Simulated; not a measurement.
## BaTe: phonon entropy and phonon heat capacity against temperature

Results calculated with an electronic-structure code, not measured. Harmonic vibrational free energy, entropy and heat capacity at constant volume, per atom, from the force constants of a q mesh, imaginary modes left out; plane waves with PAW datasets, Gamma-centred k mesh.

Structure of every row (space group P6_3/mmc, No. 194):
```
cell vectors (Å)
   4.8984     0.0000     0.0000
  -2.4492     4.2421     0.0000
   0.0000     0.0000     8.5925
atoms (fractions of the cell vectors)
Ba  0.00000  0.00000  0.00000
Ba  0.00000  0.00000  0.50000
Te  0.33333  0.66667  0.75000
Te  0.66667  0.33333  0.25000
```

Settings of every row: functional PBE; dispersion none; spin none; wave cutoff 420 eV; k mesh 6x6x4; occupations fixed; smearing width 0 eV; pressure 0 GPa; phonon method linear response; q mesh 2x2x1.

Limits: coarse q mesh; field response not converged on the k mesh; phonon interpolation lacks quadrupole term; no spin-orbit coupling, which can matter with elements this heavy; the cell comes from a prototype or a list of computed structures and needn't be the stable phase.

| row | temperature (K) | phonon entropy (kB/atom) | phonon heat capacity (kB/atom) | phonon free energy (meV/atom) |
| --- | --- | --- | --- | --- |
| 1 | 200 | 5.103 | 2.925 | -34.9 |
| 2 | 300 | 6.298 | 2.966 | -84.4 |
| 3 | 400 | 7.154 | 2.981 | -142.5 |
| 4 | 500 | 7.82 | 2.987 | -207.2 |
| 5 | 600 | 8.365 | 2.991 | -277 |
| 6 | 700 | ? | ? | ? |
| 7 | 800 | 9.226 | 2.995 | -428.9 |
| 8 | 900 | 9.579 | 2.996 | -510 |
| 9 | 1000 | 9.894 | 2.997 | -593.9 |

Question: what phonon entropy and phonon heat capacity should row 6 give?

Worked fit of phonon entropy. Entropy rises as the heat capacity times the change of ln T, so take t = ln(T / 300 K). The shown rows have t = -0.4055, 0, 0.2877, 0.5108, 0.6931, 0.9808, 1.0986, 1.204. Least squares give phonon entropy = 6.3005 + 2.9638 × t + 0.0184 × t² kB/atom; a straight line predicts inner rows, each left out in turn, worse (root mean square 0.0047 against 0.0018 kB/atom). The rows lie off it by 0.001, -0.003, -0.001, 0.001, 0.001, 0.001, 0.000, -0.002. The slope at t = 0, 2.96 kB/atom, estimates the heat capacity at 300 K. The withheld row has t = 0.8473, so the fit gives 6.3005 + 2.9638 × (0.8473) + 0.0184 × (0.8473)² = 8.825 kB/atom.

The calculation gave 8.826 kB/atom. The fit lies 0.001 kB/atom (0.021 % of the column's range) below it, one unit of the last digit.

Worked fit of phonon heat capacity. At high temperature a harmonic heat capacity falls short of its limit by a term in 1/T², so take t = (100 K / T)². The shown rows have t = 0.25, 0.11111, 0.0625, 0.04, 0.02778, 0.01562, 0.01235, 0.01. Their means are 0.06617 and 2.9798 kB/atom; the sums about the means are S_tt = 0.04659 and S_ty = -0.01392, whose ratio is the slope. Least squares give phonon heat capacity = 2.9995 − 0.2988 × t kB/atom. The rows lie off it by 0.000, 0.000, 0.000, -0.001, 0.000, 0.000, 0.000, 0.000. The constant, 2.9995 kB/atom, is to be held against the harmonic limit of 3 k_B an atom. The withheld row has t = 0.02041, so the fit gives 2.9995 − 0.2988 × (0.02041) = 2.993 kB/atom.

The calculation gave 2.993 kB/atom. The fit meets it to the printed digit.

The other values of row 6: phonon free energy -351.1 meV/atom.

Time and hardware: the PBE phonon run behind this took 7.5 min of wall time on one thread of Intel Xeon Platinum 8375C (Ice Lake), with a peak memory of 1.6 GiB. Command: `dft run input.yaml --threads 1 --pin off --max-ram 2048MiB --backend cpu --events-out ev --progress --plain --runs-dir out`. The host was shared, and the program was a development build.
